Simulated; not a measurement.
# Structure optimisation: caesium, fcc

Method: DFT, LDA (PW92), plane waves (420 eV) with PAW, scalar-relativistic. (PAW data from PBE, frozen cores regenerated.)

k-point mesh 7×7×7, Fermi-Dirac smearing 0.1 eV, no spin polarisation. Cell and atoms relax.

Starting structure:

```yaml
crystal:
  lattice:
    - [0.0, 3.8081113733, 3.8081113733]
    - [3.8081113733, 0.0, 3.8081113733]
    - [3.8081113733, 3.8081113733, 0.0]
  atoms:
    - { symbol: Cs, position: [0.0, 0.0, 0.0] }
hamiltonian:
  xc: lda
  pseudopotentials:
    kind: paw
    paw:
      Cs: "pseudopotentials/Cs.paw"
basis:
  ecutwfc: 420
  fft_grid_basis: typed
kpoints:
  mp_grid: { grid: [7, 7, 7], shift: [0, 0, 0] }
magnetization:
  spin_polarized: false
scf:
  occupations: { method: fermi_dirac, width: 0.1 }
relax:
  max_steps: 60
  f_tol: 0.01
  cell: {}
```

Task: What cell does the relaxation end in?

Result: Fm-3m with a = 7.273 Å; 96.17 Å³ per atom against 110.45 at the start (-12.9 %).

Task: How much energy does the relaxation gain?

Result: 13.9 meV per atom.

Path of the relaxation (the plane waves are chosen anew near the end, which can shift the energy a little):

| step | E − E(final) (meV/atom) | V (Å³/atom) | P (GPa) | max force (eV/Å) |
| --- | --- | --- | --- | --- |
| 0 | 13.90 | 110.448 | -0.28 | 0.000 |
| 1 | 12.10 | 109.382 | -0.26 | 0.000 |
| 2 | 0.23 | 94.105 | 0.05 | 0.000 |
| 3 | -0.02 | 96.174 | -0.01 | 0.000 |
| 4 | 0.00 | 96.174 | -0.01 | 0.000 |

The run behind this took 4.1 s (wall time) on 2 threads (processor not recorded). The program was a development build.
